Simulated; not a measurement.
Method: DFT PBE, scalar-relativistic, plane waves, PAW. Settings: cutoff 420 eV, Γ-centred meshes spaced at most about 0.3 Å⁻¹, and about 0.25 Å⁻¹ or finer for metals (2π included), Gaussian smearing. No spin polarisation.

These are static total energies at zero pressure.

Compare these two cells of In₂GaAs₃, each relaxed at this level.

A. Space group Imm2 (No. 44), orthorhombic, a = 4.263 Å, b = 12.801 Å, c = 6.052 Å. Around In lie 4 As at 2.66–2.68 Å; Ga has 4 As at 2.49–2.54 Å; As on a site of symmetry m is surrounded by 1 Ga at 2.49 Å and 3 In at 2.66–2.68 Å; As on a site of symmetry mm2 has 2 Ga at 2.54 Å and 2 In at 2.68 Å.

B. Space group P3m1 (No. 156), trigonal, a = 4.273 Å, c = 10.492 Å. Around In on its first site lie 4 As at 2.64–2.67 Å; In on its second site has 4 As at 2.64–2.68 Å; around Ga lie 4 As at 2.49–2.58 Å; As on its first site has 4 In at 2.64–2.67 Å; As on its second site has 3 Ga at 2.58 Å and 1 In at 2.68 Å; 1 more site not described.

Question: Which would you expect to be lower, and how large is the difference?

Answer: A is lower, by 14 meV/atom. A has In and Ga ordered on zinc blende sites, space group Imm2 (No. 44), 27.5 Å³/atom and no gap on its mesh; B has In and Ga ordered on zinc blende sites, space group P3m1 (No. 156), 27.6 Å³/atom and no gap. Both come from invented guesses. Checks on B: phonons real on a 2×2×1 q mesh, imaginary between its points (to 7i cm⁻¹, which can come from the interpolation).

For metals, differences of a few meV/atom aren't resolved. The zero gap of Imm2, P3m1 may come from the functional, which often closes small gaps. Cells relaxed within their symmetry can be saddle points.
